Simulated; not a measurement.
All numbers below come from DFT PBE, scalar-relativistic, plane waves, PAW. All cells share a 420 eV cutoff and Γ-centred k meshes spaced at most about 0.3 Å⁻¹ (about 0.25 or finer for metals, 2π included). No spin polarisation.

These are static total energies at zero pressure.

Compare these two cells of Ti₃GePt, each relaxed at this level.

A. Space group Pm-3m (No. 221), cubic, a = 4.780 Å. Ti is surrounded by 2 Pt at 2.39 Å, 4 Ge at 3.38 Å and 8 Ti at 3.38 Å; around Ge lie 12 Ti at 3.38 Å; Pt is surrounded by 6 Ti at 2.39 Å.

B. Space group P6/mmm (No. 191), hexagonal, a = 5.258 Å, c = 4.555 Å. Ti has 4 Ti at 2.63 Å and 2 Ge at 2.63 Å; around Ge lie 2 Pt at 2.28 Å and 6 Ti at 2.63 Å; around Pt lie 2 Ge at 2.28 Å.

Question: Which form is favoured at zero pressure, and by what margin per atom?

Answer: A is lower, by 260 meV/atom. A has the antiperovskite type, space group Pm-3m (No. 221), 21.8 Å³/atom and no gap on its mesh; B has space group P6/mmm (No. 191), 21.8 Å³/atom and no gap. Counting Pt or Ti atoms around Ge (for each partner element, those within 1.25 times its shortest distance or 1.15 times the sum of covalent radii, where it is the nearest in units of that sum or under 1.3; the shortest distance is added where it is long for a bond), A has Ge 12 from 3.4 Å and B has Ge 8. Even the lower one lies +0.25 eV/atom against the reference forms of the elements (uncorrected), so neither is stable at this level. Both come from invented guesses.

Spin–orbit coupling, which can matter for Pt, is left out. Cells relaxed within their symmetry can be saddle points.
